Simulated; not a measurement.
**YGa3O6 (corundum sites, R3): the band gap by level of theory**

All numbers come from an electronic-structure code. The cell comes from a prototype generator: it can be a known phase or a hypothetical one. No magnetic order is allowed.

Structure: YGa3O6 on the sites of the corundum structure (relaxed group R3), at its r2SCAN minimum. It is trigonal, R3 (No. 146); conventional cell a = 5.186 Å, c = 13.693 Å, 10.63 Å³ an atom. Ga has 6 O at 1.95–2.09 Å; Ga has 6 O at 1.99–2.04 Å; Ga has 6 O at 1.92–2.08 Å; Y has 6 O at 2.17–2.40 Å; O has 3 Ga at 1.92–2.09 Å and 1 Y at 2.17 Å; O has 3 Ga at 1.95–2.08 Å and 1 Y at 2.40 Å.

```xyz
10
Lattice="2.5931 1.4971 4.5642 -2.5931 1.4971 4.5642 0.0000 -2.9943 4.5642" Properties=species:S:1:pos:R:3 pbc="T T T"
Ga    0.0000    0.0000   11.7404
Ga    0.0000    0.0000    8.8662
Ga    0.0000    0.0000    4.7936
Y     0.0000    0.0000    1.7451
O     0.5108    1.6062    5.7052
O     1.8240    0.0559    8.0673
O    -1.6465   -0.3607    5.7052
O     1.1356   -1.2455    5.7052
O    -0.9604    1.5517    8.0673
O    -0.8636   -1.6076    8.0673
```

Relaxed lattice by functional, symmetry kept:
```tsv
functional	k mesh	a (Å)	c (Å)	volume (Å³/atom)
PBE	6×6×6	5.249	13.927	11.08
r2SCAN	6×6×6	5.186	13.693	10.63
PBEsol	6×6×6	5.190	13.698	10.65
```

On this one geometry the levels give:
```
  level  k mesh  gap (eV)      kind                       edges  least direct gap (eV)
PBE+SOC   6×6×6      3.01  indirect  (0.229, 0.281, -0.104) → Γ                   3.22
 r2SCAN   6×6×6      3.67  indirect  (0.229, 0.281, -0.104) → Γ                   3.88
  HSE06   4×4×4      4.73  indirect  (0.229, 0.281, -0.104) → Γ                   4.90
   PBE0   4×4×4      5.45  indirect  (0.229, 0.281, -0.104) → Γ                   5.61
```
Wave cutoffs: 420 eV, 500 eV (r2SCAN).
Points off the special ones are mesh points or PBE's searched band edges, reused at the other levels. PBE's own run along the path (3.03 eV) came before the search for the edges and missed one, so it isn't listed.

The HSE06 gap is indirect, 4.73 eV (k = (0.229, 0.281, -0.104) to Γ), below the direct gap of 4.90 eV at Γ.

All these functionals give a gap of the same kind, indirect.

On the PBEsol cell (a = 5.190 Å, c = 13.698 Å), with PBEsol: The zone-centre optical frequencies run from 150 to 659 cm⁻¹, none imaginary (the rest of the zone wasn't tested). With the long-range field the highest mode reaches 666 cm⁻¹. By the program's warning the force constants, and with them frequencies and ε⁰, aren't converged on this mesh. The electronic dielectric tensor ε∞ is 4.60 along x and y, 4.37 along z. With the ions relaxed, ε⁰ is 15.0 along x and y, 20.0 along z. Born charges, averaged over directions: Ga +3.28 to +3.33, Y +3.90, O -2.33 to -2.27 e.

Only the levels marked +SOC include spin-orbit coupling.

Coordinates of k points refer to the reciprocal vectors of the primitive cell of the runs.

The meshes of the hybrids are coarse, so their gaps aren't converged to the digits shown.

Cost: 9 timed runs behind this took 21 s to 5.4 min of wall time each (median 2.1 min), on 4 threads of Arm Neoverse N1. For example: PBE band structure (10 atoms), 21 s; r2SCAN single point (10 atoms), 37 s; PBEsol relaxation (10 atoms), 2.1 min; r2SCAN relaxation (10 atoms), 2.7 min; HSE06 single point (10 atoms), 4.1 min; PBEsol phonon run, 5.4 min. Launch command: `dft run input.yaml --threads 4 --pin off --max-ram 6451MiB --backend cpu --events-out ev --progress --plain --runs-dir out`. Each time covers all that its run computed. The hosts were shared, and the program was a development build.
